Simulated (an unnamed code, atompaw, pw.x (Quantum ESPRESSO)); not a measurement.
Equation-of-state test of one PAW (atompaw) potential (P (Z = 15))

- Element: phosphorus
- Generator: atompaw 4.2.0.5
- Type: PAW
- Functional: PBE
- Relativity: scalar-relativistic
- Frozen core: [Ne]
- Valence charge: 5
- Reference configuration: 3s2 3p3
- Partial waves: 3s (bound): rc 1.95 bohr; 3s channel at 0.05 Ry: rc 1.40 bohr; 3p (bound): rc 1.95 bohr; 3p channel at 2.65 Ry: rc 1.95 bohr; 3d channel at 0.05 Ry: rc 1.90 bohr; 3d channel at 1.45 Ry: rc 1.90 bohr
- Local potential: troulliermartins scheme with l = 3 at 0 Ry, radius 1.95 bohr
- Core correction: smooth core density matched at 1.00 bohr
- Augmentation charge: sinc compensation charge, radius 1.70 bohr; PAW radius 1.95 bohr; waves and projectors: custom polynom2 7 10 vanderbiltortho

Atomic tests: cutoffs needed: 10 Ry and 15 Ry (the cutoffs (Ry, on a coarse ladder) from which the occupation-weighted sum of valence levels, in a spherical-Bessel basis at the reference potential, stays within 10 and 1 mRy of its value at 400 Ry); ghost test: no extra level below or beside the all-electron valence levels (s, p, d, f tested) (spherical-Bessel basis up to 400 Ry, 20 bohr box); lowest eigenvalue of the overlap operator: 0.11 (s channel).

Crystal test: sc P in pw.x 7.5, no spin, 13³ k-points, Fermi–Dirac smearing 0.01 Ry, cutoffs 40/400 Ry. The lattice is a test structure that the element need not adopt, and mesh and smearing are coarse.

pw.x input:

```
&control
  calculation='scf', prefix='x', pseudo_dir='./', outdir='./tmp', tstress=.true., disk_io='none'
/
&system
  ibrav=0, nat=1, ntyp=1, ecutwfc=40, ecutrho=400, nbnd=9,
  occupations='smearing', smearing='fd', degauss=0.01
/
&electrons
  conv_thr=1e-09, mixing_beta=0.4, electron_maxstep=70
/
ATOMIC_SPECIES
P 1.0 P.UPF
CELL_PARAMETERS angstrom
  2.44526365 0.00000000 0.00000000
  0.00000000 2.44526365 0.00000000
  0.00000000 0.00000000 2.44526365
ATOMIC_POSITIONS crystal
P 0.0000 0.0000 0.0000
K_POINTS automatic
13 13 13 0 0 0
```

```bash
pw.x < P.scf.in > P.scf.out
```

Task: How does the run end?

Result: It converges; the pressure is 0.26 GPa against 0.27 GPa from all-electron LAPW.  The log shows:

```
     number of electrons       =         5.00
     number of Kohn-Sham states=            9
     kinetic-energy cutoff     =      40.0000  Ry
     charge density cutoff     =     400.0000  Ry
     scf convergence threshold =      1.0E-09
     Exchange-correlation= SLA PW PBX PBC
     number of k points=    84  Fermi-Dirac smearing, width (Ry)=  0.0100
     negative rho (up, down):  2.809E-04 0.000E+00
     iteration #  1     ecut=    40.00 Ry     beta= 0.40
     negative rho (up, down):  3.021E-04 0.000E+00
     total energy              =     -55.52994249 Ry
     estimated scf accuracy    <       0.00517134 Ry
     iteration #  2     ecut=    40.00 Ry     beta= 0.40
     negative rho (up, down):  3.266E-04 0.000E+00
     total energy              =     -55.52911027 Ry
     estimated scf accuracy    <       0.00187379 Ry
     iteration #  3     ecut=    40.00 Ry     beta= 0.40
     negative rho (up, down):  3.229E-04 0.000E+00
     total energy              =     -55.52916514 Ry
     estimated scf accuracy    <       0.00001583 Ry
     iteration #  4     ecut=    40.00 Ry     beta= 0.40
     negative rho (up, down):  3.267E-04 0.000E+00
     total energy              =     -55.52916826 Ry
     estimated scf accuracy    <       0.00000234 Ry
     iteration #  5     ecut=    40.00 Ry     beta= 0.40
     negative rho (up, down):  3.330E-04 0.000E+00
     total energy              =     -55.52916863 Ry
     estimated scf accuracy    <       0.00000004 Ry
     iteration #  6     ecut=    40.00 Ry     beta= 0.40
     negative rho (up, down):  3.335E-04 0.000E+00
     the Fermi energy is    11.0380 ev
!    total energy              =     -55.52916865 Ry
     estimated scf accuracy    <          6.3E-10 Ry
     smearing contrib. (-TS)   =      -0.00128737 Ry
     convergence has been achieved in   6 iterations
     negative rho (up, down):  3.335E-04 0.000E+00
          total   stress  (Ry/bohr**3)                   (kbar)     P=        2.64
     Message from routine punch:
     Nothing written, as per user request (disk_io='none')
```

Time and hardware: one of the runs behind this, made with atompaw, needed 1.4 s (wall time) on one thread of Intel Xeon 6975P-C. Command: `atompaw < P.input > P.log`. The machine was shared with other jobs, which can slow a run.
